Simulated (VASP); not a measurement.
Sn2C:

```
Sn C
1.0
    -3.43207    3.43207    2.88786
     3.43207   -3.43207    2.88786
     3.43207    3.43207   -2.88786
Sn C
4 2
Direct
  0.66610 0.16610 0.83220
  0.16610 0.33390 0.50000
  0.33390 0.83390 0.16780
  0.83390 0.66610 0.50000
  0.25000 0.25000 0.00000
  0.75000 0.75000 0.00000
```

The cell was built by a generator and needn't be a form met in nature.

- Program: VASP 6.6.1
- Task: relaxation of cell and atoms
- Functional: PBE
- Potentials or basis: VASP PAW PBE potentials, release 64 (Sn_d, C)
- Cutoff: 520 eV
- k mesh: 4 × 4 × 4
- Occupations: gaussian, width 0.15 eV
- Spin: no spin polarisation

At the start: pressure -7.1 GPa; volume 22.68 Å³/atom.

Question: How do energy, volume and symmetry change on relaxing?

Answer: Over 14 steps the energy falls by 168.6 meV/atom and the volume is 19.71 Å³/atom (-13.1 %); space group I4/mcm (No. 140, to 0.05 Å).

Step by step:
| step | energy change (eV) | largest force (eV/Å) | pressure (GPa) | volume (Å³) |
| --- | --- | --- | --- | --- |
| 1 | 0.0000 | 0.3733 | -7.06 | 136.07 |
| 2 | -0.5702 | 0.2421 | 0.29 | 117.28 |
| 3 | -0.5720 | 0.2273 | 0.73 | 116.56 |
| 4 | -0.6350 | 0.2264 | 0.62 | 116.80 |
| 5 | -0.7008 | 0.2068 | 0.84 | 117.09 |
| 6 | -0.8633 | 0.3360 | -0.21 | 116.96 |
| 7 | -0.2049 | 0.2121 | 6.01 | 114.10 |
| 8 | -0.8906 | 0.4289 | 0.07 | 116.79 |
| 9 | -0.8377 | 0.4126 | 2.02 | 115.76 |
| 10 | -0.9150 | 0.4622 | 0.44 | 116.55 |
| 11 | -0.9139 | 0.4217 | 1.21 | 116.34 |
| 12 | -0.9451 | 0.2092 | -1.51 | 121.52 |
| 13 | -0.9504 | 0.3122 | -1.24 | 119.93 |
| 14 | -1.0119 | 0.0231 | 0.36 | 118.29 |

Final structure:
```
Sn C
1.0
    -2.96860    2.96860    3.35566
     2.96860   -2.96860    3.35566
     2.96860    2.96860   -3.35566
Sn C
4 2
Direct
  0.69314 0.19314 0.88627
  0.19314 0.30686 0.50000
  0.30686 0.80686 0.11373
  0.80686 0.69314 0.50000
  0.25000 0.25000 0.00000
  0.75000 0.75000 0.00000
```

The PBE cell relaxation behind this (6 atoms in its input) needed 5.3 min (wall time) on one MPI rank of Intel Xeon Platinum 8488C (Sapphire Rapids). Command: `mpirun -np 1 vasp_std > vasp.out`. The host was shared with other jobs, which can slow a run.
